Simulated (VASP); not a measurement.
# Sb: electric field gradients

Sb, R-3m (no. 166), 2 atoms in the cell. PBEsol, electric field gradients; PAW potentials Sb (PBE set).

## Input

INCAR:
```
ALGO = Normal
EDIFF = 1E-8
ENCUT = 500
GGA = PS
ISMEAR = 0
KPAR = 2
LASPH = T
LCHARG = F
LEFG = T
LREAL = F
LWAVE = F
NELM = 120
PREC = Accurate
QUAD_EFG = -543
SIGMA = 0.02
```

KPOINTS:
```
Automatic mesh
0
Gamma
  15 15 15
  0 0 0
```

POSCAR:
```
Sb
1.0
    2.1542000000      1.2437279499      3.7580000000
   -2.1542000000      1.2437279499      3.7580000000
    0.0000000000     -2.4874558998      3.7580000000
Sb
2
Direct
    0.7665100000      0.7665100000      0.7665100000
    0.2334900000      0.2334900000      0.2334900000
```

Commands:
```
cat potpaw_PBE.64/Sb/POTCAR > POTCAR
mpirun -np 2 vasp_std > vasp.out
```

## Result

Field gradients:

| Atoms | Vzz (V/Å²) | Cq (MHz) | Asymmetry |
|---|---|---|---|
| Sb1, Sb2 | -42.45 | 55.73 | 0.00 |

Isotopes: Sb-121.

VASP 6.6.1 took 56 s on 2 cores (Intel Xeon Platinum 8488C (Sapphire Rapids)), a shared host.
